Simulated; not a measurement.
Theory: DFT PBE, scalar-relativistic, plane waves, PAW. Settings: cutoff 420 eV, Γ-centred meshes spaced at most about 0.3 Å⁻¹, and about 0.25 Å⁻¹ or finer for metals (2π included), Gaussian smearing. No spin polarisation.

These are static total energies at zero pressure.

Two relaxed structures of ReS3:

A.

```
Re S
1.0
    -2.46130    2.46130    2.46130
     2.46130   -2.46130    2.46130
     2.46130    2.46130   -2.46130
Re S
1 3
Direct
  0.00000 0.00000 0.00000
  0.00000 0.50000 0.50000
  0.50000 0.00000 0.50000
  0.50000 0.50000 0.00000
```

B.

```
Re S
1.0
    -2.06246    2.06246    3.31239
     2.06246   -2.06246    3.31239
     2.06246    2.06246   -3.31239
Re S
1 3
Direct
  0.00000 0.00000 0.00000
  0.75000 0.25000 0.50000
  0.25000 0.75000 0.50000
  0.50000 0.50000 0.00000
```

Question: Which would you expect to be lower, and how large is the difference?

Answer: A is lower, by 196 meV/atom. A has space group Im-3m (No. 229), 14.9 Å³/atom and no gap on its mesh; B has Re and S ordered on fcc sites, space group I4/mmm (No. 139), 14.1 Å³/atom and no gap. Counting S atoms around Re (those within 1.25 times the shortest such distance or 1.15 times the sum of covalent radii; a plus sign parts nearer from farther groups), A has Re 6 and B has Re 8+4. The lower one is the more open, so pressure narrows the difference. Even the lower one lies +0.59 eV/atom against the reference forms of the elements (uncorrected), so neither is stable at this level. Both come from invented guesses. The lowest form computed isn't among them: it has space group P6_3/mmc (No. 194), 30.0 Å³/atom and lies 0.70 eV/atom below the best shown.

Spin–orbit coupling, which can matter for Re, is left out. In Im-3m, I4/mmm an odd number of electrons in the primitive cell allows no gap without spin; a larger cell or a magnetic state could open one. Cells relaxed within their symmetry can be saddle points. Some types were kept out of the candidates beforehand, so the set may lack a known form.

The preference for A probably reflects better Re–S covalency. Its six octahedral contacts, at 2.46130 Å, allow strong overlap between Re 5d and S 3p orbitals, whereas the alloy-like packing of B spreads the bonding over more and longer contacts. Yet A is itself a poor sulfide: its atoms occupy a simple cubic array, so each S also has four S neighbours at the same 2.46130 Å. That is too long for a normal S–S single bond but short enough for strong repulsion between filled 3p shells. Both structures thus deny sulfur the low, directional coordination and lone-pair space it favours, which suggests why a far more open form wins so clearly.

That form falls slightly below the elements in energy, but its large volume may be partly exaggerated, since PBE lacks long-range dispersion. Binding relative to the elements doesn't establish ReS3 as a stable phase, because the decisive competitor is the well-known layered ReS2 together with sulfur.
